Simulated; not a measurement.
Level of theory: DFT PBE, scalar-relativistic, plane waves, PAW. The final run on the 8-atom cell used 420 eV, a Γ-centred 6×6×14 mesh, 0.10 eV smearing and no spin polarisation.

The zero of energy is the elements' standard structures at the same level; no fitted shifts are applied.

**Question.** Give a relaxed trial structure of a hexagonal metal with formula TiW3C4, with a formation energy near −0.08 eV/atom and about 11 Å³ per atom, in a cell of 8 atoms.

**Answer.** TiW3C4, space group P-6m2 (No. 187). Ti has 6 C at 2.24 Å, 2 Ti at 2.82 Å and 6 W at 2.94 Å; around W lie 6 C at 2.19–2.22 Å, 6 W at 2.82–2.97 Å and 2 Ti at 2.94 Å; around C on a site of symmetry mm2 lie 4 W at 2.19 Å and 2 Ti at 2.24 Å; C on a site of symmetry -6m2 has 6 W at 2.22 Å.

```cif
data_structure
_symmetry_space_group_name_H-M 'P-6m2'
_symmetry_Int_Tables_number 187
_cell_length_a 5.8827
_cell_length_b 5.8827
_cell_length_c 2.8230
_cell_angle_alpha 90.000
_cell_angle_beta 90.000
_cell_angle_gamma 120.000
_cell_volume 84.61
loop_
_atom_site_label
_atom_site_type_symbol
_atom_site_symmetry_multiplicity
_atom_site_Wyckoff_symbol
_atom_site_fract_x
_atom_site_fract_y
_atom_site_fract_z
_atom_site_occupancy
Ti1 Ti 1 a 0.00000 0.00000 0.00000 1
W1 W 3 j 0.50151 0.00303 0.00000 1
C1 C 3 k 0.82965 0.17035 0.50000 1
C2 C 1 d 0.33333 0.66667 0.50000 1
```

| Item | Value |
| --- | --- |
| Volume per atom | 10.58 Å³ |
| Density | 12.71 g/cm³ |
| Energy over the elements | −0.08 eV/atom |
| Gap on the 6×6×14 mesh of the 8-atom cell | 0 eV (a metal) |

The cell was found from a structure generator's guess, not taken from experiment. Other answers may fit too; this one was computed.

These runs have no spin–orbit coupling, which can matter for W. The reference form of C is held partly by dispersion forces, which this level lacks. A later test with randomly moved atoms came back to the same energy, though modes that don't fit the test's cell weren't probed. Another cell of TiW3C4 relaxed alike but with spin, in P-6m2, lies 61 meV/atom lower, so this cell isn't the stable form at this level.

Wall-clock times with 8 atoms in the input, where recorded: PBE single point (2 runs), 5 to 16 s each; PBE cell relaxation (3 runs), 40 s to 5.7 min each. They ran on one thread of Intel Xeon Platinum 8259CL (Skylake/Cascade Lake). Launch command: `dft run input.yaml --threads 1 --pin off --max-ram 2560MiB --backend cpu --events-out ev --progress --plain --runs-dir out`. Each time covers all that its run computed. The hosts were shared with other jobs. The program was a development build.
